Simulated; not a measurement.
Phonon spectrum of NaHg₂

All numbers below come from DFT PBE, scalar-relativistic, plane waves, PAW. Cutoff 420 eV, 18×18×6 k-points (Γ-centred), Fermi-Dirac smearing of 0.15 eV. No spin polarisation. Phonons by linear response, acoustic sum rule imposed.

Equilibrium structure at this level:
```
Na Hg
1.0
     3.58451    0.00000    0.00000
    -1.79225    3.10428    0.00000
     0.00000    0.00000    7.39154
Na Hg
1 2
Direct
  0.00000 0.00000 0.00000
  0.33333 0.66667 0.66941
  0.66667 0.33333 0.33059
```

It was reached by relaxing an invented guess, and it needn't be the stable form of this composition. In a metal, frequencies and elastic constants depend on the k mesh and the smearing, soft modes and shear constants most. Some empty bands missed the eigensolver's threshold. Spin–orbit coupling is left out, which matters for heavy elements. The q mesh is coarse, so values between its points are rough.

Force constants from linear response on a 2×2×1 q mesh.

Path: Γ–M–K–Γ–A–L–H–A | L–M | H–K. Only the points of the 2×2×1 mesh were computed; the rest is interpolation, which is rough on so few points. On the mesh no mode is imaginary. Distance along the path (Å⁻¹), then the branches (cm⁻¹, negative for imaginary):
```
0.000  0 0 0 24 24 64 84 84 151
0.253  8 12 20 24 25 61 88 99 150
0.506  14 22 23 25 36 58 97 128 146
0.759  17 23 25 31 46 55 105 142 152
1.012  19 22 25 35 49 53 108 141 160
1.158  17 22 25 36 50 53 112 140 159
1.304  14 22 25 39 52 53 121 140 156
1.450  12 22 24 41 52 53 132 139 150
1.596  11 23 23 42 53 53 139 142 142
1.889  10 24 24 40 47 55 123 140 149
2.181  6 23 25 35 35 57 104 134 145
2.473  2 17 21 24 25 61 90 103 149
2.765  0 0 0 24 24 64 84 84 151
2.871  4 4 11 24 24 62 84 84 151
2.977  8 8 22 22 22 59 84 84 151
3.084  12 12 21 21 31 54 84 84 152
3.190  14 14 20 20 35 51 84 84 152
3.443  10 12 21 23 38 53 88 99 150
3.696  5 18 21 26 44 56 97 128 146
3.949  1 18 28 29 49 58 105 142 152
4.202  0 18 29 32 50 57 108 140 160
4.348  10 19 30 32 50 57 112 140 159
4.494  19 22 30 32 50 55 121 140 156
4.640  25 26 30 31 50 52 132 139 150
4.786  28 28 30 31 50 50 139 142 142
5.078  23 25 28 28 49 54 123 140 149
5.370  14 18 24 25 45 56 104 134 145
5.663  10 12 22 22 39 54 90 103 150
5.955  14 14 20 20 35 51 84 84 152
6.008  3 18 29 32 51 57 108 140 160
6.114  8 21 28 31 51 56 108 141 160
6.221  13 24 26 32 52 53 108 141 160
6.327  18 23 25 35 50 53 108 141 160
6.380  28 28 30 31 50 50 139 142 142
6.486  25 27 27 35 51 51 139 142 142
6.592  19 25 25 39 52 52 139 142 142
6.699  14 24 24 41 53 53 139 142 142
6.805  11 23 23 42 53 53 139 142 142
```

The PBE phonon run behind this took 28 min of wall time on one thread of Arm Neoverse V2, with a peak memory of 2.2 GiB. The command was `dft run input.yaml --threads 1 --pin off --max-ram 3072MiB --backend cpu --events-out ev --progress --plain --runs-dir out`. The host was shared, so the time is rough. The program was a development build.
